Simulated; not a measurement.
Computed with DFT PBE, scalar-relativistic, plane waves, PAW. Cutoff 420 eV, Γ-centred 12×12×2 mesh (12-atom cell), Gaussian smearing of 0.10 eV, no spin polarisation.

The zero of energy is the elements' standard structures at the same level (O₂ as a molecule); no fitted shifts are applied.

Task: Suggest a trial structure for a trigonal metal made of Mg and O, with a formation energy near −0.81 eV/atom and a density near 2.09 g/cm³, in a cell of 12 atoms.

Result: Mg5O, space group P-3m1 (No. 164). Mg on a site of symmetry -3m has 6 O at 2.17 Å and 12 Mg at 3.05–3.13 Å; Mg on a site of symmetry 3m is surrounded by 3 O at 2.19 Å and 12 Mg at 3.05–3.17 Å; around Mg on a second site of symmetry 3m lie 12 Mg at 3.13–3.19 Å; O has 6 Mg at 2.17–2.19 Å; 3 more sites not described.

```
CELL_PARAMETERS angstrom
3.12612 0.00000 0.00000
-1.56306 2.70730 0.00000
0.00000 0.00000 25.87365
ATOMIC_POSITIONS crystal
Mg 0.00000 0.00000 0.00000
Mg 0.66667 0.33333 0.90489
Mg 0.33333 0.66667 0.09511
Mg 0.33333 0.66667 0.80436
Mg 0.00000 0.00000 0.70283
Mg 0.66667 0.33333 0.19564
Mg 0.00000 0.00000 0.29717
Mg 0.00000 0.00000 0.50000
Mg 0.66667 0.33333 0.60173
Mg 0.33333 0.66667 0.39827
O 0.66667 0.33333 0.04688
O 0.33333 0.66667 0.95312
```

The volume per atom is 18.25 Å³. The density is 2.09 g/cm³ and the energy over the elements is −0.81 eV/atom. The gap on the 12×12×2 mesh of the 12-atom cell is 0 eV (a metal).

The structure comes from a proposed guess, relaxed at this level; another structure or a mixture of phases may lie lower. Other answers may fit too; this one was computed.

A later test with randomly moved atoms came back to the same energy, though modes that don't fit the test's cell weren't probed.

Wall time of the runs with 12 atoms in the input, where recorded: PBE single point (2 runs), 9.8 to 9.9 s each; PBE cell relaxation (2 runs), 12 to 58 s each. They ran on one thread of Intel Xeon 6975P-C (Granite Rapids). Launch command: `dft run input.yaml --threads 1 --pin off --max-ram 2560MiB --backend cpu --events-out ev --progress --plain --runs-dir out`. The times give a sense of scale, and aren't a controlled comparison. The hosts were shared, and the program was a development build.
